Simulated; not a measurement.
Ga started on an As site and As started on a Ga site, 4.69 Å apart on the ideal sites in zincblende GaAs, 64 atoms, charge 0

These are results of DFT, PBEsol, PAW, plane waves, not measurements.

Command:

```sh
dft run in.yaml --threads 8 --pin off --max-ram 118750MiB --runs-dir r --events-out ev --progress --plain --backend cuda --devices 0, --max-vram 170GiB
```

The input less its lattice and atoms (starting moments on atoms near the defect: 2 μB in all):

```yaml
crystal:
  symmetry: { detect: false }
kpoints:
  mp_grid: { grid: [1, 1, 1], shift: [0.25, 0.25, 0.25] }
hamiltonian:
  xc: pbesol
magnetization:
  spin_polarized: true
scf:
  occupations: { method: fermi_dirac, width: 0.01 }
relax:
  f_tol: 0.03
  max_steps: 80
  escape_saddle: false
  adjacent_minimum: "off"
output:
  forces: true
  eigenvalues: true
  populations: true
```

Start:

```xyz
64
Lattice="11.3200 0.0000 0.0000 0.0000 11.3200 0.0000 0.0000 0.0000 11.3200" Properties=species:S:1:pos:R:3 pbc="T T T"
Ga   11.3012   11.3147    0.0161
Ga   11.3024   11.3188    5.6425
Ga   11.3179    5.6756    0.0168
Ga    5.6649   11.2991    0.0028
Ga    5.6564    0.0270    5.6892
Ga    5.6840    5.6088    0.0106
Ga    5.6185    5.6731    5.6409
Ga    7.0579    7.0939    7.0898
Ga    2.8203    2.8331   11.3098
Ga    2.8747    2.8338    5.6414
Ga    2.8370    8.4969    0.0053
Ga    2.8135    8.4790    5.6280
Ga    8.4907    2.7951   11.3056
Ga    8.4747    2.8561    5.6851
Ga    8.4869    8.4978    0.0315
Ga    8.5037    8.4844    5.6697
Ga    2.8172    0.0370    2.8529
Ga    2.8252    0.0161    8.4854
Ga    2.8229    5.6789    2.8275
Ga    2.8327    5.6583    8.4809
Ga    8.5035    0.0311    2.8287
Ga    8.4925    0.0167    8.5173
Ga    8.5243    5.6836    2.8463
Ga    8.4875    5.6626    8.4920
Ga    0.0121    2.8520    2.7602
Ga    0.0000    2.8230    8.4890
Ga   11.3094    8.5070    2.8794
Ga   11.3086    8.4837    8.4710
Ga    5.7150    2.8449    2.8331
Ga    5.6474    2.8713    8.4964
Ga    5.6459    8.4916    2.8265
Ga    5.6624    8.5006    8.4818
As    0.0117    5.6501    5.6804
As    1.3975    1.4024    1.3933
As    1.4387    1.4360    7.0889
As    1.4078    7.0518    1.4225
As    1.3494    7.0938    7.0893
As    7.0634    1.3979    1.3977
As    7.0691    1.4393    7.0601
As    7.0298    7.0595    1.4023
As    4.2334    4.2754    1.4155
As    4.2635    4.2559    7.1160
As    4.2499    9.9059    1.4094
As    4.2641    9.9126    7.0513
As    9.9269    4.2506    1.3952
As    9.9128    4.2521    7.0650
As    9.8921    9.9138    1.4101
As    9.8938    9.9099    7.0544
As    4.2505    1.3889    4.2417
As    4.2464    1.3969    9.8875
As    4.2462    7.0895    4.2642
As    4.2364    7.1024    9.8819
As    9.9100    1.4137    4.2625
As    9.9314    1.4231    9.9109
As    9.8861    7.0818    4.2236
As    9.9070    7.0871    9.8785
As    1.4265    4.2372    4.2188
As    1.4338    4.2820    9.8751
As    1.4260    9.9009    4.2367
As    1.4029    9.8979    9.8905
As    7.0744    4.2241    4.2490
As    7.0849    4.2403    9.9406
As    7.0881    9.9133    4.2832
As    7.0747    9.9438    9.9414
```

Steps:

```json
{"step": "start", "energy less the first (eV)": "0.000", "largest force component (eV/Å)": "1.002"}
{"step": "1", "energy less the first (eV)": "-0.739", "largest force component (eV/Å)": "0.305"}
{"step": "2", "energy less the first (eV)": "-0.790", "largest force component (eV/Å)": "0.171"}
{"step": "3", "energy less the first (eV)": "-0.836", "largest force component (eV/Å)": "0.204"}
{"step": "4", "energy less the first (eV)": "-0.860", "largest force component (eV/Å)": "0.086"}
{"step": "5", "energy less the first (eV)": "-0.865", "largest force component (eV/Å)": "0.045"}
{"step": "6", "energy less the first (eV)": "-0.865", "largest force component (eV/Å)": "0.034"}
{"step": "7", "energy less the first (eV)": "-0.867", "largest force component (eV/Å)": "0.003"}
```

A structure on the way, about -0.79 eV from the start:

```xyz
64
Lattice="11.3200 0.0000 0.0000 0.0000 11.3200 0.0000 0.0000 0.0000 11.3200" Properties=species:S:1:pos:R:3 pbc="T T T"
Ga   11.2960   11.3086   11.3145
Ga   11.3168    0.0174    5.6691
Ga    0.0013    5.6743    0.0124
Ga    5.6678    0.0007   11.3183
Ga    5.6509   11.3036    5.6636
Ga    5.6607    5.6537   11.3030
Ga    5.7174    5.7265    5.7100
Ga    7.0441    7.0929    7.0944
Ga    2.8445    2.8286    0.0013
Ga    2.8728    2.8031    5.7105
Ga    2.8198    8.4941    0.0060
Ga    2.8623    8.5177    5.6144
Ga    8.4813    2.8211   11.3137
Ga    8.4699    2.8365    5.6293
Ga    8.4680    8.4979   11.2990
Ga    8.4641    8.4810    5.7339
Ga    2.8415    0.0180    2.8310
Ga    2.8084    0.0181    8.4940
Ga    2.8621    5.7161    2.8016
Ga    2.8617    5.6188    8.5192
Ga    8.4831    0.0086    2.8294
Ga    8.4680   11.3073    8.4958
Ga    8.4728    5.6393    2.8301
Ga    8.4699    5.7455    8.4555
Ga   11.2938    2.8272    2.8119
Ga    0.0461    2.7996    8.5133
Ga    0.0399    8.5254    2.7995
Ga   11.2634    8.5010    8.5012
Ga    5.6869    2.8421    2.8268
Ga    5.6569    2.8498    8.4871
Ga    5.6558    8.5005    2.8366
Ga    5.6783    8.4619    8.4434
As    0.0039    5.6447    5.6460
As    1.4116    1.4137    1.4078
As    1.4121    1.4142    7.0662
As    1.4102    7.0766    1.4108
As    1.4438    7.0998    7.0984
As    7.0618    1.4157    1.4111
As    7.0741    1.4220    7.0761
As    7.0710    7.0827    1.4153
As    4.2497    4.2441    1.4190
As    4.2607    4.2571    7.0551
As    4.2388    9.9131    1.4125
As    4.2135    9.9268    7.1098
As    9.8931    4.2492    1.4034
As    9.8936    4.2020    7.1451
As    9.8803    9.8986    1.4152
As    9.9021    9.9303    7.0629
As    4.2608    1.4269    4.2394
As    4.2464    1.4178    9.9017
As    4.2598    7.0634    4.2430
As    4.2316    7.1045    9.9198
As    9.9005    1.4158    4.2440
As    9.8922    1.4137    9.8947
As    9.8782    7.1535    4.1995
As    9.9038    7.0613    9.9264
As    1.5030    4.1976    4.1988
As    1.4122    4.2448    9.9263
As    1.4118    9.9316    4.2445
As    1.4080    9.9000    9.8995
As    7.0464    4.2578    4.2476
As    7.0978    4.2553    9.8895
As    7.0860    9.8989    4.2521
As    7.0355    9.9055    9.8999
```

End:

```xyz
64
Lattice="11.3200 0.0000 0.0000 0.0000 11.3200 0.0000 0.0000 0.0000 11.3200" Properties=species:S:1:pos:R:3 pbc="T T T"
Ga   11.3029    0.0013   11.3155
Ga    0.0057    0.0121    5.6733
Ga    0.0058    5.6792    0.0064
Ga    5.6735    0.0012   11.3153
Ga    5.6685    0.0033    5.6498
Ga    5.6689    5.6560   11.3170
Ga    5.7405    5.7304    5.7245
Ga    7.0604    7.1070    7.1018
Ga    2.8404    2.8347    0.0008
Ga    2.8599    2.8252    5.7299
Ga    2.8197    8.4970    0.0130
Ga    2.8786    8.5343    5.6110
Ga    8.4686    2.8061   11.3129
Ga    8.4740    2.8265    5.5915
Ga    8.4787    8.4901   11.2914
Ga    8.4069    8.4659    5.7474
Ga    2.8405    0.0061    2.8291
Ga    2.8198    0.0183    8.4911
Ga    2.8602    5.7352    2.8194
Ga    2.8790    5.6166    8.5290
Ga    8.4687   11.3184    2.7999
Ga    8.4788   11.2972    8.4847
Ga    8.4744    5.5971    2.8211
Ga    8.4080    5.7524    8.4593
Ga   11.2616    2.8163    2.8107
Ga    0.0422    2.8176    8.4935
Ga    0.0418    8.4988    2.8120
Ga   11.2363    8.5170    8.5113
Ga    5.6651    2.8257    2.8198
Ga    5.6576    2.8504    8.5033
Ga    5.6577    8.5090    2.8446
Ga    5.6784    8.4539    8.4478
As    0.0203    5.6736    5.6679
As    1.4193    1.4249    1.4195
As    1.4147    1.4134    7.0712
As    1.4148    7.0767    1.4080
As    1.4537    7.1166    7.1112
As    7.0611    1.4133    1.4075
As    7.0865    1.4382    7.0830
As    7.0866    7.0886    1.4327
As    4.2367    4.2493    1.4267
As    4.2716    4.2629    7.0583
As    4.2476    9.9138    1.4104
As    4.2387    9.9373    7.1084
As    9.8976    4.2372    1.3817
As    9.8941    4.2319    7.0904
As    9.8911    9.8870    1.4104
As    9.9003    9.9234    7.0358
As    4.2363    1.4329    4.2435
As    4.2474    1.4161    9.9081
As    4.2714    7.0641    4.2571
As    4.2387    7.1147    9.9316
As    9.8973    1.3872    4.2315
As    9.8910    1.4164    9.8815
As    9.8936    7.0963    4.2268
As    9.9003    7.0414    9.9175
As    1.4450    4.2227    4.2170
As    1.4115    4.2483    9.9193
As    1.4114    9.9248    4.2425
As    1.4162    9.9026    9.8970
As    7.0305    4.2430    4.2374
As    7.1044    4.2356    9.9105
As    7.1041    9.9167    4.2298
As    7.0434    9.9044    9.8988
```

The calculation finished and met its thresholds.

Time: 13 s of wall time on one NVIDIA GB200 with 8 processor threads, on a host shared with other runs; peak host memory 2.2 GiB.

Problem. How much energy did the relaxation gain, and which atom moved most?

Solution. 0.87 eV in 7 steps, from a start with small random displacements; atom 7 (Ga) moved 0.16 Å, the median atom 0.04 Å (drift of the whole cell removed).

The moment started at 2 μB and ended at 0.0 μB; no other spin state is shown. The program warned that the state may not be the lowest. The one k point has no symmetry partners, which can distort the end along one axis.
